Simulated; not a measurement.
# CaF2: the band gap up the ladder of functionals

The task here is to estimate one member of a computed series from the others.

Code: an electronic-structure code. PAW datasets, plane waves. (Simulation; spin polarisation is off.)

## The structure to begin with

The cell was relaxed beforehand with r2SCAN.

It is cubic, Fm-3m (No. 225); a = 5.439 Å in the conventional setting, 13.41 Å³ an atom. Ca has 8 F at 2.36 Å; F has 4 Ca at 2.36 Å.

Structure file:

```
CELL_PARAMETERS angstrom
0.00000 2.71959 2.71959
2.71959 0.00000 2.71959
2.71959 2.71959 0.00000
ATOMIC_POSITIONS crystal
Ca 0.00000 0.00000 0.00000
F 0.25000 0.25000 0.25000
F 0.75000 0.75000 0.75000
```

Set-up of the first run:

Input file input.yaml:

```yaml
crystal:
  lattice:
    - [0.0, 2.7195929737, 2.7195929737]
    - [2.7195929737, 0.0, 2.7195929737]
    - [2.7195929737, 2.7195929737, 0.0]
  atoms:
    - { symbol: Ca, position: [0.0, 0.0, 0.0] }
    - { symbol: F, position: [0.25, 0.25, 0.25] }
    - { symbol: F, position: [0.75, 0.75, 0.75] }
kpoints:
  mp_grid: { grid: [8, 8, 8] }
  band_path:
    path:
      - [[0.0, 0.0, 0.0], [0.5, 3.420745239643e-34, 0.5], [0.625, 0.25, 0.625]]
      - [[0.375, 0.375, 0.75], [0.0, 0.0, 0.0], [0.5, 0.5, 0.5], [0.5, 0.25, 0.75], [0.5, 3.420745239643e-34, 0.5]]
    npoints: 10
hamiltonian:
  xc: pbe
scf:
  occupations: { method: fermi_dirac, width: 0.02 }
  n_extra_bands: 4
output:
  forces: true
  stress: true
  eigenvalues: true
```

Run with:

```sh
$ dft run input.yaml --threads 4 --pin off --max-ram 7372MiB --backend cpu --events-out ev --progress --plain --runs-dir out
```

Steps of the session up to this table: PBE bands along the symmetry lines; r2SCAN at the same geometry; Single point with HSE06; PBE0 at the same geometry; LDA at the same geometry; G0W0 on PBE; One-shot GW from PBE; DDH-PBE0 at the same geometry; r2SCAN0 at the same geometry; Single point with Hartree-Fock.

One of the session's tables, all rows but one given; the rest of the session is left out.

```
                     level  gap (eV)
                       PBE      7.38
                    r2SCAN      8.03
                     HSE06      9.45
                      PBE0     10.21
                       LDA      7.00
G0W0@PBE (120 empty bands)     10.42
G0W0@PBE (298 empty bands)     10.63
                  DDH-PBE0     12.40
                   r2SCAN0         ?
              Hartree-Fock     19.07
```

**Question.** Estimate the row for r2SCAN0.

**Answer.** gap (eV): 10.60. In the column «gap (eV)» it lies between G0W0@PBE (120 empty bands) (10.42) and G0W0@PBE (298 empty bands) (10.63).

Meshes: PBE 8×8×8, r2SCAN 8×8×8, HSE06 6×6×6, PBE0 6×6×6, LDA 8×8×8, DDH-PBE0 6×6×6, r2SCAN0 6×6×6, Hartree-Fock 6×6×6

In words: The gap runs from 7.00 eV (LDA) to 19.07 eV (Hartree-Fock). PBE reaches 69 % of the G0W0@PBE value, and r2SCAN 76 %. PBE0 lies 0.76 eV above HSE06, which differs from it by screening the long-range exchange. Hartree-Fock lies above G0W0@PBE by 8.4 eV. G0W0 values are finite-basis, finite-mesh values.

Limits of these values: Warnings in the runs' records: stress exchange threshold loose, stress scf threshold loose.

Timing: 10 timed runs behind this (inputs of 3 atoms) took 0.63 to 27 s of wall time each (median 16 s), on 4 threads of Arm Neoverse V1. For example: LDA single point, 0.63 s; PBE band structure, 0.75 s; r2SCAN single point, 1.2 s; PBE0 single point, 16 s; HSE06 single point, 16 s; r2SCAN0 single point, 27 s. Each time covers all that its run computed. The hosts were shared, and the program was a development build.
